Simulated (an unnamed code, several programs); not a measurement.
An ordered 6-atom cell of SrCa2Te3 on the rocksalt lattice (I4/mmm), relaxed with PBE in the unnamed code (plane waves, PAW): space group I4/mmm (No. 139), tetragonal; conventional cell a = 4.608 Å, c = 19.492 Å, 34.49 Å³ an atom. Ca has 6 Te at 3.17–3.26 Å; Te has 5 Ca at 3.17–3.26 Å and 1 Sr at 3.31 Å; Te has 4 Sr at 3.26 Å and 2 Ca at 3.26 Å; Sr has 6 Te at 3.26–3.31 Å. The cell was then scaled with its shape and fractional coordinates held, which makes it stiffer than a relaxed compression. The structure was generated, not taken from experiment, and needn't be the ground state; spin polarisation is off.

```tsv
V (Å³/atom)	E (meV/atom)
32.418	15.29
33.452	3.63
34.487	0.00
36.556	12.38
```

Q: Pass a cubic E = c₀ + c₁u + c₂u² + c₃u³, with u = V − 34.228 Å³, through these points.

A: c₀ = 0.21, c₁ = -1.690, c₂ = 3.363, c₃ = -0.1686 (meV and Å³).

Q: Where is the minimum, and what bulk modulus follows?

A: dE/du = 0 at u = +0.256, so V₀ = 34.48 Å³. B = V₀ d²E/dV² = 34.48 × (2c₂ + 6c₃u) = 34.48 × 6.467 = 223 meV/Å³, and 1 meV/Å³ is 0.16022 GPa: 36 GPa. A third-order Birch-Murnaghan fit to all five points gives 34.49 Å³ and 35 GPa.

Q: Predict the energy and the pressure at the withheld volume, 35.521 Å³.

A: With u = +1.293: E ≈ 3.28 meV and P = −dE/dV ≈ -0.99 GPa. The run gives 3.24 meV and, from its stress, -0.98 GPa.

Timing: 5 of the runs behind this (PBE single point; inputs of 6 atoms) took 5.7 to 8.9 s of wall time each (median 7 s), on 2 threads of Intel Xeon Platinum 8488C (Sapphire Rapids). Launch command: `dft run input.yaml --threads 2 --pin off --max-ram 3686MiB --backend cpu --events-out ev --progress --plain --runs-dir out`. The hosts were shared, and the unnamed code was a development build.
